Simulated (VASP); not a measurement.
# Nb: energy along a vibration (SMASS = -2)

Nb, Cmcm (no. 63), 2 atoms in the cell. PBEsol, energy along a line of displacements; PAW potentials Nb_pv (PBE set).

Space group without the displacement: Fm-3m (no. 225); Mode: transverse mode at X; Step along the mode (Å): 0.01.

## Input

INCAR:
```
SYSTEM = Nb
GGA = PS
PREC = Accurate
ENCUT = 320
EDIFF = 1E-7
ALGO = Normal
LREAL = .False.
LASPH = .True.
ISMEAR = 1
SIGMA = 0.15
ISYM = 0
LWAVE = .False.
LCHARG = .False.
IBRION = 0
SMASS = -2
POTIM = 1
NSW = 9
NELMIN = 4
IWAVPR = 11
KPAR = 2
```

KPOINTS:
```
Automatic mesh
0
Gamma
  13 13 9
  0 0 0
```

POSCAR:
```
Nb
1.0
    2.1150000000      2.1150000000      0.0000000000
   -2.1150000000      2.1150000000      0.0000000000
    0.0000000000      0.0000000000      4.2300000000
Nb
2
Direct
   -0.0047281324      0.0047281324      0.0000000000
    0.5047281324      0.4952718676      0.5000000000

    0.0050000000   0.0000000000   0.0000000000
   -0.0050000000   0.0000000000   0.0000000000
```

Commands:
```
cat potpaw_PBE.64/Nb_pv/POTCAR > POTCAR
mpirun -np 2 vasp_std > vasp.out
```

## Result

- Harmonic frequency (THz, negative if unstable): 3.83
- Force constant (eV/Å²): 2.78
- Cubic term (eV/Å³): 0.0
- Quartic term (eV/Å⁴): -2

Energy along the mode:

| Displacement (Å) | Energy (meV) |
|---|---|
| -0.040 | 2.222 |
| -0.030 | 1.251 |
| -0.020 | 0.557 |
| -0.010 | 0.139 |
| 0.000 | 0.000 |
| 0.010 | 0.139 |
| 0.020 | 0.557 |
| 0.030 | 1.251 |
| 0.040 | 2.222 |

OSZICAR:
```
N       E                     dE             d eps       ncg     rms          rms(c)
DAV:   1     0.138491807956E+03    0.13849E+03   -0.96456E+03 26365   0.113E+03
DAV:   2    -0.160464743710E+02   -0.15454E+03   -0.15277E+03 26421   0.462E+02
DAV:   3    -0.221106704270E+02   -0.60642E+01   -0.57529E+01 38117   0.808E+01
DAV:   4    -0.222123096915E+02   -0.10164E+00   -0.10030E+00 30923   0.934E+00
DAV:   5    -0.222148893714E+02   -0.25797E-02   -0.25762E-02 37843   0.116E+00    0.229E+01
DAV:   6    -0.211743032981E+02    0.10406E+01   -0.16188E+00 38201   0.158E+01    0.937E+00
DAV:   7    -0.209331241752E+02    0.24118E+00   -0.84687E-01 38949   0.108E+01    0.509E-01
DAV:   8    -0.209265261297E+02    0.65980E-02   -0.12419E-02 31365   0.130E+00    0.194E-01
DAV:   9    -0.209263833250E+02    0.14280E-03   -0.54042E-04 33544   0.291E-01    0.220E-02
DAV:  10    -0.209263763226E+02    0.70024E-05   -0.22505E-05 37782   0.533E-02    0.101E-02
DAV:  11    -0.209263692831E+02    0.70395E-05   -0.61650E-06 34545   0.295E-02    0.835E-03
DAV:  12    -0.209263683492E+02    0.93387E-06   -0.19383E-06 37790   0.169E-02    0.215E-03
[... left out ...]
[... last step whole ...]
       N       E                     dE             d eps       ncg     rms          rms(c)
DAV:   1    -0.209243255570E+02    0.30127E-02   -0.17087E-01 28981   0.705E+00    0.110E-01
DAV:   2    -0.209263169840E+02   -0.19914E-02   -0.22021E-02 25465   0.146E+00    0.404E-02
DAV:   3    -0.209263722175E+02   -0.55234E-04   -0.65776E-04 34026   0.266E-01    0.274E-02
DAV:   4    -0.209263679716E+02    0.42460E-05   -0.46027E-05 28114   0.100E-01    0.722E-03
DAV:   5    -0.209263681904E+02   -0.21888E-06   -0.50502E-06 31880   0.285E-02    0.386E-03
DAV:   6    -0.209263675881E+02    0.60231E-06   -0.23286E-06 33255   0.280E-02    0.571E-04
DAV:   7    -0.209263676231E+02   -0.34955E-07   -0.37792E-07 29781   0.685E-03
      9 T=  1844. E= -.20687989E+02 F= -.20926368E+02 E0= -.20926319E+02  EK= 0.23838E+00 SP= 0.00E+00 SK= 0.00E+00
```

VASP 6.6.1 took 369 s on 2 cores (AMD EPYC 7R13 (Zen 3)), a shared host.
